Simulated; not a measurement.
Theory: DFT PBE, scalar-relativistic, plane waves, PAW. Several structures of Li₃Si₂N were relaxed, and the powder pattern of one of them was computed from 10° to 70° in 2θ (λ = 1.5406 Å; lines under 1 % are left out).

Cu Kα1 powder pattern (kinematic, no thermal factors).
2θ (°) (relative intensity): 14.89 (21), 22.41 (100), 37.80 (18), 38.32 (4), 39.09 (63), 41.33 (97), 44.85 (22), 45.75 (10), 49.44 (43), 54.92 (23), 61.16 (6), 62.44 (2), 68.09 (21), 69.29 (21)

Question: Which structure gives it?
A.

```
Li Si N
1.0
     2.70998    0.00000    0.00000
    -1.35499    2.34691    0.00000
     0.00000    0.00000   11.88944
Li Si N
3 2 1
Cartesian
  1.3550 0.7823 10.6764
  0.0000 1.5646 1.2131
  0.0000 0.0000 5.9447
  1.3550 0.7823 3.7436
  0.0000 1.5646 8.1458
  0.0000 0.0000 0.0000
```

B.

```
Li Si N
1.0
     4.59408    0.00000    0.00000
    -2.29704    3.97859    0.00000
     0.00000    0.00000    4.33316
Li Si N
3 2 1
Direct
  0.50000 0.00000 0.50000
  0.00000 0.50000 0.50000
  0.50000 0.50000 0.50000
  0.66667 0.33333 0.00000
  0.33333 0.66667 0.00000
  0.00000 0.00000 0.00000
```

C.

```
Li Si N
1.0
     2.31131   -4.09348    0.00000
     2.31131    4.09348    0.00000
     0.00000    0.00000    5.13981
Li Si N
3 2 1
Cartesian
  0.0000 0.0000 1.1494
  0.0000 0.0000 3.9904
  2.3113 0.0000 2.5699
  2.3113 -1.7120 0.0000
  2.3113 1.7120 0.0000
  2.3113 0.0000 0.0000
```

D.

```
Li Si N
1.0
     2.52859    1.45988    3.19825
    -2.52859    1.45988    3.19825
     0.00000   -2.91977    3.19825
Li Si N
3 2 1
Cartesian
  1.2643 0.7299 1.5991
  -1.2643 0.7299 1.5991
  0.0000 -1.4599 1.5991
  0.0000 0.0000 5.9791
  0.0000 0.0000 3.6156
  0.0000 0.0000 0.0000
```

Answer: A. Its strongest line, at 2θ = 22.41°, has d = λ/(2 sin θ) = 3.963 Å and is the (0 0 3) reflection of the conventional P-3m1 cell with a = 2.710 Å, c = 11.889 Å. The others have their strongest lines at 44.6° (B); 17.2° (C); 35.5° (D).

The cells needn't be stable.
